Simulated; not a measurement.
**An added O started as a split pair with an O atom in rocksalt MgO, 65 atoms, charge 0**

All numbers come from an electronic-structure code (PAW, plane waves, no spin–orbit coupling) at the single k point (¼, ¼, ¼) without its symmetry partners. The atoms were relaxed with PBEsol in a fixed cell; other functionals are single points on those atoms unless said otherwise. The valence top and gap of the host come from its small cell on a dense mesh, with the band extrema sought between the mesh points, lined up by the mean potential, PBEsol gap 4.62 eV, HSE06 gap 6.46 eV.

Cell: a = 8.429 Å, b = 8.429 Å, c = 8.429 Å, α = 90.00°, β = 90.00°, γ = 90.00°.

Nearest atoms after relaxation, from the placed atom (for vacancies from the middle of the vacant sites): O at 1.42 Å, Mg at 1.92 Å, Mg at 1.92 Å, Mg at 1.92 Å, O at 2.53 Å, O at 2.53 Å, O at 2.54 Å, Mg at 2.72 Å.

Chemical potentials μ are those of reference phases of the elements at zero temperature by the same functional (the usual solids, diamond for C, grey Sn, and the molecules H2, N2, O2, F2, Cl2, Br2 and S8).

| functional | E(defect) − E(host) − Σ nμ + q·E_VBM (eV) | monopole (eV) | alignment (eV) | formation energy at E_F = VBM (eV) | moment (μB) | wall time, shared host |
| --- | --- | --- | --- | --- | --- | --- |
| PBEsol | 2.45 | 0.00 | 0.00 | 2.45 | 0 (no spin) | 6.6 s on NVIDIA GB300 (relaxation) |
| HSE06 | 2.61 | 0.00 | 0.00 | 2.61 | 0 (no spin) | 15 s on NVIDIA GB300 |

HSE06 one-electron levels near the gap (the ten most localised at most), from the host's valence top:

| level (eV) | spin | filling | atoms sharing it | element of the atom with most weight |
| --- | --- | --- | --- | --- |
| -0.29 | both | 2.00 | 26.5 | spread |
| -0.24 | both | 2.00 | 24.4 | spread |
| -0.22 | both | 2.00 | 22.4 | spread |
| 0.05 | both | 2.00 | 34.2 | spread |
| 0.06 | both | 2.00 | 32.2 | spread |
| 0.31 | both | 2.00 | 6.1 | O |
| 0.40 | both | 2.00 | 6.2 | O |

All elements are taken at their own reference at once; growth conditions shift these energies, within the limits that competing phases set.

One k point and a cell of this size can leave errors of several tenths of an eV in such numbers.
